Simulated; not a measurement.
Method: DFT PBE, scalar-relativistic, plane waves, PAW. Settings: cutoff 420 eV, Γ-centred meshes spaced at most about 0.3 Å⁻¹, and about 0.25 Å⁻¹ or finer for metals (2π included), Gaussian smearing. No spin polarisation in the final relaxations.

All energies are static (0 K, no zero-point motion).

Two relaxed structures of In2GeO:

A.

Space group P-6m2 (No. 187). a = 4.156 Å, b = 4.156 Å, c = 7.157 Å, α = 90.00°, β = 90.00°, γ = 120.00°
```json
{"atom": "In", "site": "2i", "symmetry": "3m.", "x": "0.6667", "y": "0.3333", "z": "0.7224"}
{"atom": "Ge", "site": "1b", "symmetry": "-6m2", "x": "0.0000", "y": "0.0000", "z": "0.5000"}
{"atom": "O", "site": "1e", "symmetry": "-6m2", "x": "0.6667", "y": "0.3333", "z": "0.0000"}
```

B.

Space group P4/mmm (No. 123). a = 3.026 Å, b = 3.026 Å, c = 8.287 Å, α = 90.00°, β = 90.00°, γ = 90.00°
| atom | site | symmetry | x | y | z |
| --- | --- | --- | --- | --- | --- |
| In | 2h | 4mm | 0.5000 | 0.5000 | 0.3120 |
| Ge | 1a | 4/mmm | 0.0000 | 0.0000 | 0.0000 |
| O | 1b | 4/mmm | 0.0000 | 0.0000 | 0.5000 |

Question: Which form is favoured at zero pressure, and by what margin per atom?

Answer: A is lower, by 77 meV/atom. A has space group P-6m2 (No. 187), 26.8 Å³/atom and no gap on its mesh; B has space group P4/mmm (No. 123), 19.0 Å³/atom and no gap. Counting Ge or In atoms around O (for each partner element, those within 1.25 times its shortest distance or 1.15 times the sum of covalent radii, where it is the nearest in units of that sum or under 1.3; the shortest distance is added where it exceeds 1.18 times the sum of covalent radii), A has O 2 and B has O 8 from 2.6 Å. In A, around In lie 1 O at 1.99 Å and 3 Ge at 2.88 Å; around Ge lie 6 In at 2.88 Å; O is surrounded by 2 In at 1.99 Å. In B, In is surrounded by 4 O at 2.65 Å, 5 In at 3.03–3.12 Å and 4 Ge at 3.36 Å; Ge is surrounded by 4 Ge at 3.03 Å and 8 In at 3.36 Å; O has 8 In at 2.65 Å and 4 O at 3.03 Å. Both come from invented guesses. A third cell relaxed alike, in P-4m2, lies 168 meV/atom below the lower of the two.

Weakly bound directions are ill-defined at this level, which has no dispersion term (P4/mmm), and this can change margins and order among such cells. Cells relaxed within their symmetry can be saddle points.

Cost: 3 of the runs behind this (PBE cell relaxation; inputs of 4 atoms) took 3.3 to 14 min of wall time each, on one thread of Intel Xeon at 2.5 GHz (Skylake/Cascade Lake). Launch command: `dft run input.yaml --threads 1 --pin off --max-ram 2560MiB --backend cpu --events-out ev --progress --plain --runs-dir out`. The hosts were shared, and the program was a development build.
